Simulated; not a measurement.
A plane-wave DFT run (scalar-relativistic PAW potentials unless the input names others): input and command.

```yaml
crystal:
  lattice:
    - [3.8835980201, 0.0, 0.0]
    - [-1.94179901, 3.3632945435, 0.0]
    - [0.0, 0.0, 6.6162485075]
  atoms:
    - { symbol: In, position: [0.0, 0.0, 0.0], spin: 2.0 }
    - { symbol: P, position: [0.3333333333, 0.6666666667, 0.25] }
    - { symbol: In, position: [0.0, 0.0, 0.5] }
    - { symbol: P, position: [0.6666666667, 0.3333333333, 0.75] }
basis:
  ecutwfc: 420
kpoints:
  mp_grid: { grid: [21, 21, 12] }
hamiltonian:
  xc: pbe
scf:
  occupations: { method: gaussian, width: 0.1 }
  max_iter: 75
output:
  forces: true
  eigenvalues: true
  stress: true
```

```bash
dft run input.yaml --threads 1 --pin off --max-ram 2560MiB --backend cpu --events-out ev --progress --plain --runs-dir out
```

**Question.** What is wrong with this input?

**Answer.** The program refuses it, because of a moment without spin polarisation (crystal.atoms[0].spin: not typed → 2.0). Without that key it is accepted.

Abridged log:
```
Error: inconsistent input (magnetization.spin_polarized): false but per-atom `spin:`, `per_species`, `initial_magnetization`, `magnetic_field`, or `spin_locking` is set
```